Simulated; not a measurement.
**CdI2-type PtP2**

Computed with an electronic-structure code (plane waves, PAW, 420 eV cutoff): PBE, scalar-relativistic, no spin polarisation, Γ-centred 12×12×8 mesh, 0.05 eV Gaussian smearing. The datasets are the program's generated set soft_2.

```cif
data_structure
_symmetry_space_group_name_H-M 'P 1'
_symmetry_Int_Tables_number 1
_cell_length_a 3.4010
_cell_length_b 3.4010
_cell_length_c 4.5524
_cell_angle_alpha 90.000
_cell_angle_beta 90.000
_cell_angle_gamma 120.000
_cell_volume 45.60
loop_
_atom_site_label
_atom_site_type_symbol
_atom_site_fract_x
_atom_site_fract_y
_atom_site_fract_z
_atom_site_occupancy
Pt1 Pt 0.00000 0.00000 0.00000 1
P1 P 0.33333 0.66667 0.33154 1
P2 P 0.66667 0.33333 0.66846 1
```

This is a trial structure; measured cells of the compound in the Crystallography Open Database are in space group Pa-3.

The geometry was relaxed with PBE and stays fixed; the gap of the first row includes a band path, the others are on their meshes. A negative pressure means that the level wants a smaller cell.

```tsv
level	k-mesh	gap (eV)	P (GPa)	rough cost (core-min)
PBE	12×12×8	metal	0.0	–
LDA	12×12×8	metal	-8.1	0.09
PBEsol	12×12×8	metal	-5.6	0.1
```

(1) Give the gap and the pressure for r²SCAN (12×12×8, 500 eV).

(2) And under PBE with spin–orbit coupling (12×12×8): gap, pressure?

Answers:

(1) Gap zero (metallic), pressure -2.4 GPa; cost of the order of 20 core-seconds.

(2) Gap zero (metallic), pressure -0.2 GPa; cost roughly 50 core-seconds.

**Reading the ladder.**

To first order a pressure P at this geometry moves the equilibrium volume by ΔV/V ≈ P/B0, with B0 = 100 GPa from PBE's equation of state: r²SCAN −2.35/99.7 = −2.4 %, about 14.8 Å³/atom; PBEsol −5.61/99.7 = −5.6 %, about 14.3 Å³/atom; LDA −8.09/99.7 = −8.1 %, about 14.0 Å³/atom (from 15.20). These are estimates, not relaxations, and those over 6 % overshoot where the cell shrinks, since it stiffens.

The pressures rise from LDA over PBEsol to PBE. The gradient terms favour an uneven density and so weaken the binding; PBEsol's are smaller than PBE's, and LDA has none.

Pressures are a third of the stress tensor's trace; costs are rough, on shared cores (Arm Neoverse V2).
